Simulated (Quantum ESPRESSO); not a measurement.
# Ta3Ge (Fm-3m) in Quantum ESPRESSO: reference runs

Aim: a first look at Ta3Ge with PBE, on the cell as given.

All numbers are computed with Quantum ESPRESSO 7.5; they aren't measurements. Logs are shortened: lines on timing, memory, paths and dates and some standing lists are left out, and cuts for length are marked.

## Step 1: The structure

Symmetry: Fm-3m, No. 225, cubic system. The conventional cell has a = 7.077 Å, b = 7.077 Å, c = 7.077 Å, α = 90.00°, β = 90.00°, γ = 90.00°. Ta (site symmetry m-3m) is surrounded by 8 Ta at 3.06 Å. Ta (site symmetry -43m) has 4 Ta at 3.06 Å and 4 Ge at 3.06 Å as nearest neighbours. Ge (site symmetry m-3m) has 8 Ta at 3.06 Å as nearest neighbours.

The cell was built by a generator and needn't be a form met in nature.

## Step 2: Single point, PBE

File pw.in:

```
&CONTROL
  calculation = 'scf'
  prefix = 'pwscf'
  outdir = './tmp'
  pseudo_dir = './pseudo'
  tprnfor = .true.
  tstress = .true.
  disk_io = 'nowf'
/
&SYSTEM
  ibrav = 0
  nat = 4
  ntyp = 2
  ecutwfc = 55
  ecutrho = 440
  nbnd = 36
  occupations = 'smearing'
  smearing = 'fd'
  degauss = 0.00367493
/
&ELECTRONS
  conv_thr = 8d-10
  electron_maxstep = 120
  mixing_beta = 0.5
/
ATOMIC_SPECIES
Ta   180.9479 Ta_pbe_v1.uspp.F.UPF
Ge    72.6300 ge_pbe_v1.4.uspp.F.UPF
CELL_PARAMETERS angstrom
   0.0000000000    3.5387226900    3.5387226900
   3.5387226900    0.0000000000    3.5387226900
   3.5387226900    3.5387226900    0.0000000000
ATOMIC_POSITIONS crystal
Ta     0.5000000000    0.5000000000    0.5000000000
Ta     0.2500000000    0.2500000000    0.2500000000
Ta     0.7500000000    0.7500000000    0.7500000000
Ge     0.0000000000    0.0000000000    0.0000000000
K_POINTS automatic
7 7 7 0 0 0
```

Potentials or basis: SSSP 1.3 efficiency PBE.

On the command line:

```
$ OMP_NUM_THREADS=1 pw.x -in pw.in > pw.out
```

pw.out:

```text
This program is part of the open-source Quantum ESPRESSO suite
     for quantum simulation of materials; please cite
         "P. Giannozzi et al., J. Phys.:Condens. Matter 21 395502 (2009);
         "P. Giannozzi et al., J. Phys.:Condens. Matter 29 465901 (2017);
         "P. Giannozzi et al., J. Chem. Phys. 152 154105 (2020);
     in publications or presentations arising from this work. More details at

     Message from routine setup:
     using ibrav=0 with symmetry is DISCOURAGED, use correct ibrav instead

     G-vector sticks info
     --------------------
     sticks:   dense  smooth     PW     G-vecs:    dense   smooth      PW
     Sum        2713    1369    385                93321    33079    5065

     Using Slab Decomposition

     bravais-lattice index     =            0
     lattice parameter (alat)  =       9.4572  a.u.
     unit-cell volume          =     598.0895 (a.u.)^3
     number of atoms/cell      =            4
     number of atomic types    =            2
     number of electrons       =        53.00
     number of Kohn-Sham states=           36
     kinetic-energy cutoff     =      55.0000  Ry
     charge density cutoff     =     440.0000  Ry
     scf convergence threshold =      8.0E-10
     mixing beta               =       0.5000
     number of iterations used =            8  plain     mixing
     Exchange-correlation=  SLA  PW   PBX  PBC
                           (   1   4   3   4   0   0   0)

     celldm(1)=   9.457153  celldm(2)=   0.000000  celldm(3)=   0.000000
     celldm(4)=   0.000000  celldm(5)=   0.000000  celldm(6)=   0.000000

     crystal axes: (cart. coord. in units of alat)
               a(1) = (   0.000000   0.707107   0.707107 )
               a(2) = (   0.707107   0.000000   0.707107 )
               a(3) = (   0.707107   0.707107   0.000000 )

     reciprocal axes: (cart. coord. in units 2 pi/alat)
               b(1) = ( -0.707107  0.707107  0.707107 )
               b(2) = (  0.707107 -0.707107  0.707107 )
               b(3) = (  0.707107  0.707107 -0.707107 )

     PseudoPot. # 1 for Ta read from file:
     Ta_pbe_v1.uspp.F.UPF
     Pseudo is Ultrasoft + core correction, Zval = 13.0
     Generated by new atomic code, or converted to UPF format
     Using radial grid of  921 points,  7 beta functions with:
                l(1) =   0
                l(2) =   0
                l(3) =   1
                l(4) =   1
                l(5) =   2
                l(6) =   2
                l(7) =   3
     Q(r) pseudized with  6 coefficients,  rinner =    1.300   1.300   1.300
                                                       1.300   1.300   1.300
                                                       1.300

     PseudoPot. # 2 for Ge read from file:
     ge_pbe_v1.4.uspp.F.UPF
     Pseudo is Ultrasoft + core correction, Zval = 14.0
     Generated by new atomic code, or converted to UPF format
     Using radial grid of  873 points,  6 beta functions with:
                l(1) =   0
                l(2) =   0
                l(3) =   1
                l(4) =   1
                l(5) =   2
                l(6) =   2
     Q(r) pseudized with  8 coefficients,  rinner =    1.400   1.400   1.400
                                                       1.400   1.400

     atomic species   valence    mass     pseudopotential
     Ta               13.00   180.94790     Ta( 1.00)
     Ge               14.00    72.63000     Ge( 1.00)

     48 Sym. Ops., with inversion, found

   Cartesian axes

     site n.     atom                  positions (alat units)
         1        Ta     tau(   1) = (   0.7071068   0.7071068   0.7071068  )
         2        Ta     tau(   2) = (   0.3535534   0.3535534   0.3535534  )
         3        Ta     tau(   3) = (   1.0606602   1.0606602   1.0606602  )
         4        Ge     tau(   4) = (   0.0000000   0.0000000   0.0000000  )

     number of k points=    20  Fermi-Dirac smearing, width (Ry)=  0.0037
                       cart. coord. in units 2pi/alat
        k(    1) = (   0.0000000   0.0000000   0.0000000), wk =   0.0058309
        k(    2) = (   0.1010153   0.1010153  -0.1010153), wk =   0.0466472
        k(    3) = (   0.2020305   0.2020305  -0.2020305), wk =   0.0466472
        k(    4) = (   0.3030458   0.3030458  -0.3030458), wk =   0.0466472
        k(    5) = (   0.2020305  -0.0000000   0.0000000), wk =   0.0349854
        k(    6) = (   0.3030458   0.1010153  -0.1010153), wk =   0.1399417
[... 12 lines left out ...]
        k(   19) = (  -0.1010153  -0.5050763   0.7071068), wk =   0.1399417
        k(   20) = (  -0.0000000  -0.4040610   0.6060915), wk =   0.1399417

     Dense  grid:    93321 G-vectors     FFT dimensions: (  64,  64,  64)

     Smooth grid:    33079 G-vectors     FFT dimensions: (  45,  45,  45)

     Initial potential from superposition of free atoms

     starting charge      52.9958, renormalised to      53.0000

     negative rho (up, down):  2.857E-01 0.000E+00
     Starting wfcs are   48 randomized atomic wfcs

     Self-consistent Calculation

     iteration #  1     ecut=    55.00 Ry     beta= 0.50
     Davidson diagonalization with overlap
     ethr =  1.00E-02,  avg # of iterations =  2.0

     Threshold (ethr) on eigenvalues was too large:
     Diagonalizing with lowered threshold

     Davidson diagonalization with overlap
     ethr =  2.88E-04,  avg # of iterations =  2.1

     negative rho (up, down):  2.921E-01 0.000E+00
[... 76 lines left out ...]
     iteration # 10     ecut=    55.00 Ry     beta= 0.50
     Davidson diagonalization with overlap
     ethr =  6.59E-12,  avg # of iterations =  2.4

     negative rho (up, down):  3.003E-01 0.000E+00

     End of self-consistent calculation

          k = 0.0000 0.0000 0.0000 (  4111 PWs)   bands (ev):

   -54.8805 -54.8717 -54.2820 -21.2859 -21.2859 -21.2859 -21.2507 -21.2507
   -21.2507 -20.6597 -20.6597 -20.6597 -11.1047 -11.1047 -11.1047 -11.0938
   -11.0938   3.7981  10.5894  10.5894  10.5894  11.1733  11.1733  11.3858
    12.8637  12.8637  12.8637  15.6399  15.6399  15.6399  16.6994  16.6994
    16.8667  16.8667  16.9932  16.9932
[... 19 lines left out ...]
   -54.8766 -54.8747 -54.2830 -21.2988 -21.2988 -21.2865 -21.2499 -21.2499
   -21.2448 -20.6700 -20.6473 -20.6473 -11.1060 -11.1049 -11.1049 -11.0934
   -11.0934   4.8484   8.1388  10.5068  10.5068  11.8144  12.3457  12.3457
    12.7631  12.8182  12.8182  14.0733  14.0733  15.3032  15.9038  15.9038
    16.4735  16.4735  16.5636  19.0404

          k = 0.2020-0.0000 0.0000 (  4092 PWs)   bands (ev):

   -54.8798 -54.8722 -54.2823 -21.3053 -21.3053 -21.2693 -21.2604 -21.2362
   -21.2362 -20.6682 -20.6545 -20.6545 -11.1050 -11.1048 -11.1048 -11.0937
   -11.0937   4.0236   9.3859  10.7332  10.7332  11.3463  11.3870  12.2881
    12.7991  12.8709  12.8709  14.9151  14.9151  15.2575  16.3317  16.3495
    16.7981  16.8470  16.8713  17.9934
[... 35 lines left out ...]
   -54.8791 -54.8727 -54.2825 -21.3121 -21.2989 -21.2708 -21.2705 -21.2373
   -21.2270 -20.6673 -20.6550 -20.6521 -11.1053 -11.1049 -11.1048 -11.0936
   -11.0936   4.2262   9.0786  10.3605  10.7346  11.4736  11.9377  12.0910
    12.6318  12.7937  13.6309  14.2030  14.7994  14.9919  16.3292  16.6218
    16.6452  16.9345  17.0810  17.6004

          k = 0.4041-0.0000 0.0000 (  4112 PWs)   bands (ev):

   -54.8782 -54.8733 -54.2828 -21.3344 -21.3344 -21.2829 -21.2318 -21.2178
   -21.2178 -20.6862 -20.6435 -20.6435 -11.1058 -11.1049 -11.1049 -11.0936
   -11.0935   4.5707   8.4845  11.0922  11.0922  11.1687  11.3886  11.8357
    12.8348  12.8348  13.8932  14.2221  14.2221  15.2431  15.4301  16.1229
    16.5403  16.8032  17.1410  18.0006
[... 11 lines left out ...]
   -54.8760 -54.8751 -54.2833 -21.3353 -21.3340 -21.2906 -21.2435 -21.2220
   -21.2057 -20.6747 -20.6484 -20.6397 -11.1060 -11.1054 -11.1050 -11.0935
   -11.0934   5.0633   8.6607   9.4937  10.8149  10.9279  12.2874  12.3653
    12.9282  13.2962  13.5601  13.7166  14.1939  14.8089  15.5426  16.0552
    16.4637  16.6750  16.9820  17.3055

          k = 0.0000-0.4041 0.4041 (  4105 PWs)   bands (ev):

   -54.8764 -54.8748 -54.2831 -21.3313 -21.3150 -21.2739 -21.2677 -21.2367
   -21.2061 -20.6602 -20.6584 -20.6442 -11.1057 -11.1055 -11.1050 -11.0935
   -11.0934   4.9580   8.6609   9.5846  10.6183  11.1332  12.3263  12.6756
    12.8531  13.0315  13.4869  13.8973  14.1266  14.4219  16.1340  16.5807
    16.6474  16.6868  17.0559  17.3781

          k = 0.6061-0.0000 0.0000 (  4108 PWs)   bands (ev):

   -54.8769 -54.8741 -54.2833 -21.3533 -21.3533 -21.3017 -21.2068 -21.2068
   -21.2015 -20.6996 -20.6352 -20.6352 -11.1064 -11.1051 -11.1051 -11.0937
   -11.0934   5.0273   8.4085  10.4357  10.4529  11.4402  11.4402  12.4690
    12.6694  12.6694  14.0863  14.0863  14.4889  14.5978  15.5297  16.1295
    16.5519  16.7686  16.9606  16.9606

          k =-0.0000-0.6061 0.6061 (  4142 PWs)   bands (ev):

   -54.8765 -54.8745 -54.2834 -21.3507 -21.3504 -21.3018 -21.2170 -21.2094
   -21.1979 -20.6933 -20.6381 -20.6353 -11.1063 -11.1052 -11.1051 -11.0936
   -11.0934   5.1014   8.6150   9.8474  10.3478  11.3241  11.8803  12.4006
    12.7377  12.9565  13.8221  13.9234  14.7690  14.8706  15.1517  15.9198
    16.5941  16.7264  16.8175  16.8425

          k = 0.4041 0.2020 0.0000 (  4127 PWs)   bands (ev):

   -54.8776 -54.8738 -54.2829 -21.3335 -21.3136 -21.2893 -21.2373 -21.2368
   -21.2134 -20.6765 -20.6475 -20.6448 -11.1058 -11.1051 -11.1049 -11.0935
   -11.0935   4.6996   8.5295  10.3542  10.6071  11.4873  11.8904  12.2472
    12.6119  12.9559  13.6947  14.1519  14.3269  14.8877  15.8307  16.5219
    16.5727  16.7427  16.9636  17.5153
[... 19 lines left out ...]
   -54.8756 -54.8754 -54.2833 -21.3558 -21.3098 -21.2898 -21.2678 -21.2079
   -21.2010 -20.6693 -20.6565 -20.6361 -11.1059 -11.1056 -11.1051 -11.0936
   -11.0933   5.1086   9.0812   9.1502  10.3173  11.1659  12.3652  12.4263
    12.8505  13.4284  13.4518  13.6108  14.5269  14.8840  15.5646  15.8163
    15.9902  16.6940  16.7137  17.6083

     the Fermi energy is    13.5454 ev

!    total energy              =    -639.13071683 Ry
     estimated scf accuracy    <          1.4E-10 Ry
     smearing contrib. (-TS)   =      -0.00312072 Ry
     internal energy E=F+TS    =    -639.12759610 Ry

     The total energy is F=E-TS. E is the sum of the following terms:
     one-electron contribution =    -197.94124122 Ry
     hartree contribution      =     125.45807744 Ry
     xc contribution           =    -184.26796368 Ry
     ewald contribution        =    -382.37646865 Ry

     convergence has been achieved in  10 iterations

     negative rho (up, down):  3.003E-01 0.000E+00

     Forces acting on atoms (cartesian axes, Ry/au):

     atom    1 type  1   force =     0.00000000    0.00000000    0.00000000
     atom    2 type  1   force =     0.00000000    0.00000000   -0.00000000
     atom    3 type  1   force =    -0.00000000   -0.00000000    0.00000000
     atom    4 type  2   force =     0.00000000    0.00000000   -0.00000000

     Total force =     0.000000     Total SCF correction =     0.000000

     Computing stress (Cartesian axis) and pressure

     negative rho (up, down):  3.003E-01 0.000E+00
          total   stress  (Ry/bohr**3)                   (kbar)     P=     -258.39
  -0.00175651   0.00000000   0.00000000         -258.39        0.00        0.00
   0.00000000  -0.00175651   0.00000000            0.00     -258.39        0.00
   0.00000000   0.00000000  -0.00175651            0.00        0.00     -258.39

=------------------------------------------------------------------------------=
   JOB DONE.
=------------------------------------------------------------------------------=
```

Wall time 61 s (1 thread of Intel Xeon 6975P-C (Granite Rapids), shared host); peak memory 0.63 GiB.

Results:

```yaml
Free_energy: -8695.8164 eV
Pressure: -25.8 GPa
Band_gap_on_the_k_mesh: none (metal or under the smearing width)
```

Levels at points of the mesh, in eV from the Fermi level:
```tsv
k point	band 23	band 24	band 25	band 26	band 27	band 28	band 29	band 30
(0.00, 0.00, 0.00)	-2.37	-2.16	-0.68	-0.68	-0.68	2.09	2.09	2.09
```

Caveat: so large a pressure means that the cell lies far from this level's equilibrium, or that cutoff or potentials fall short. Spin-orbit coupling is left out, which matters for the levels of Ta.
